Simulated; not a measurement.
Method: DFT PBE, scalar-relativistic, plane waves, PAW. Settings: cutoff 420 eV, Γ-centred meshes spaced at most about 0.3 Å⁻¹, and about 0.25 Å⁻¹ or finer for metals (2π included), Gaussian smearing. No spin polarisation.

These are static total energies at zero pressure.

Two forms of ScTlS3 were relaxed alike.

A.

```
CELL_PARAMETERS angstrom
6.93691 0.00000 0.00000
0.00000 6.93691 0.00000
0.00000 0.00000 4.90598
ATOMIC_POSITIONS crystal
Sc 0.50000 0.50000 0.00000
Sc 0.00000 0.00000 0.00000
Tl 0.00000 0.50000 0.50000
Tl 0.50000 0.00000 0.50000
S 0.83045 0.33045 0.00000
S 0.66955 0.83045 0.00000
S 0.50000 0.50000 0.50000
S 0.16955 0.66955 0.00000
S 0.33045 0.16955 0.00000
S 0.00000 0.00000 0.50000
```

B.

```
CELL_PARAMETERS angstrom
5.03089 0.00000 0.00000
0.00000 5.03089 0.00000
0.00000 0.00000 5.03089
ATOMIC_POSITIONS crystal
Sc 0.00000 0.00000 0.00000
Tl 0.50000 0.50000 0.50000
S 0.50000 0.00000 0.00000
S 0.00000 0.50000 0.00000
S 0.00000 0.00000 0.50000
```

Question: Which would you expect to be lower, and how large is the difference?

Answer: A is lower, by 59 meV/atom. A has space group P4/mbm (No. 127), 23.6 Å³/atom and no gap on its mesh; B has the cubic perovskite type, space group Pm-3m (No. 221), 25.5 Å³/atom and no gap. Counting S atoms around Sc and Tl (those within 1.25 times the shortest such distance or 1.15 times the sum of covalent radii, 1.27 where that leaves under three; a plus sign parts nearer from farther groups; the shortest distance is added where it exceeds 1.18 times the sum of covalent radii), A has Sc 6, Tl 4+4 from 3.0 Å and B has Sc 6, Tl 12 from 3.6 Å. The denser one is the lower, and pressure would at first widen the difference. In A, Sc is surrounded by 6 S at 2.45–2.58 Å; around Tl lie 4 S at 2.96 Å and 4 S at 3.47 Å; S on a site of symmetry m2m is surrounded by 2 Sc at 2.58 Å and 2 Tl at 2.96 Å; 1 more site not described. In B, Sc is surrounded by 6 S at 2.52 Å; Tl is surrounded by 12 S at 3.56 Å (long against the sum of covalent radii); S has 2 Sc at 2.52 Å, 4 Tl at 3.56 Å and 8 S at 3.56 Å. Both come from invented guesses.

These runs have no spin–orbit coupling, which can matter for Tl. The zero gap of P4/mbm, Pm-3m may come from the functional, which often closes small gaps. Cells relaxed within their symmetry can be saddle points.
